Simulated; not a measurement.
# Pb8Se3S4: the cost of one run

Computed with an electronic-structure code (DFT PBEsol, scalar-relativistic, plane waves, PAW, unless a step's input says otherwise).

3 further runs of the same task are left out: 1 that didn't finish, 2 set aside as unsound or not needed.

### Step 1. The starting structure

Symmetry: R-3m, No. 166, trigonal system. Conventional cell: a = 8.489 Å, b = 8.489 Å, c = 20.790 Å, α = 90.00°, β = 90.00°, γ = 120.00°. Around Pb (site symmetry 3m) lie 3 S at 2.96 Å and 3 Se at 3.04 Å. Pb (site symmetry m) has 3 S at 2.96 Å and 2 Se at 3.04 Å as nearest neighbours. Se (site symmetry 2/m) has 6 Pb at 3.04 Å as nearest neighbours. Around S (site symmetry -3m) lie 6 Pb at 2.96 Å. Around S (site symmetry 2/m) lie 6 Pb at 2.96 Å.

Structure file:

```
CELL_PARAMETERS angstrom
4.24461 -2.45063 6.92998
0.00000 4.90126 6.92998
-4.24461 -2.45063 6.92998
ATOMIC_POSITIONS crystal
Pb 0.75325 0.75325 0.75325
Pb 0.25325 0.75325 0.25325
Pb 0.75325 0.25325 0.25325
Pb 0.25325 0.25325 0.75325
Pb 0.24675 0.24675 0.24675
Pb 0.74675 0.24675 0.74675
Pb 0.24675 0.74675 0.74675
Pb 0.74675 0.74675 0.24675
Se 0.50000 0.00000 0.50000
Se 0.00000 0.50000 0.50000
Se 0.50000 0.50000 0.00000
S 0.50000 0.50000 0.50000
S 0.00000 0.50000 0.00000
S 0.50000 0.00000 0.00000
S 0.00000 0.00000 0.50000
```

It goes back to an entry of the Materials Project, which need not be the stable form.

It is built from the cell relaxed beforehand with the same method (27.03 Å³/atom).

### Step 2. Setting up the jump

The supercell lacks one Se atom, at fractional position (0.000, 0.000, 0.000), and holds 15 atoms. Atom 9 (Se), 4.24 Å away, is to jump into the empty site. The cell is fixed.

### Step 3. Relaxing around the vacancy

The input, input.yaml:

```yaml
crystal:
  lattice:
    - [4.2446121208, -2.4506279506, 6.9299782925]
    - [0.0, 4.9012559011, 6.9299782925]
    - [-4.2446121208, -2.4506279506, 6.9299782925]
  atoms:
    - { symbol: Pb, position: [0.7532544913, 0.7532544913, 0.7532544913] }
    - { symbol: Pb, position: [0.2532544913, 0.7532544913, 0.2532544913] }
    - { symbol: Pb, position: [0.7532544913, 0.2532544913, 0.2532544913] }
    - { symbol: Pb, position: [0.2532544913, 0.2532544913, 0.7532544913] }
    - { symbol: Pb, position: [0.2467455087, 0.2467455087, 0.2467455087] }
    - { symbol: Pb, position: [0.7467455087, 0.2467455087, 0.7467455087] }
    - { symbol: Pb, position: [0.2467455087, 0.7467455087, 0.7467455087] }
    - { symbol: Pb, position: [0.7467455087, 0.7467455087, 0.2467455087] }
    - { symbol: Se, position: [0.5, 0.0, 0.5] }
    - { symbol: Se, position: [0.0, 0.5, 0.5] }
    - { symbol: Se, position: [0.5, 0.5, 0.0] }
    - { symbol: S, position: [0.5, 0.5, 0.5] }
    - { symbol: S, position: [1.0, 0.5, 1.0] }
    - { symbol: S, position: [0.5, 1.0, 1.0] }
    - { symbol: S, position: [1.0, 1.0, 0.5] }
basis:
  ecutwfc: 420
kpoints:
  mp_grid: { grid: [6, 6, 6] }
hamiltonian:
  xc: pbesol
scf:
  occupations: { method: gaussian, width: 0.1 }
output:
  forces: true
  stress: true
  eigenvalues: true
  write_density: true
  write_potential: true
  elf: true
  volumetric_format: npy
relax:
  adjacent_minimum: "off"
  f_tol: 0.02
  max_steps: 50
```

Command:

```bash
> dft run input.yaml --threads 4 --pin off --max-ram 9216MiB --backend cpu --events-out ev --progress --plain --runs-dir out
```

**Question.** How long does this run take on 4 threads of Arm Neoverse V2, shared host, and how much memory does it need?

About 98 s, with a peak of 2 GiB.
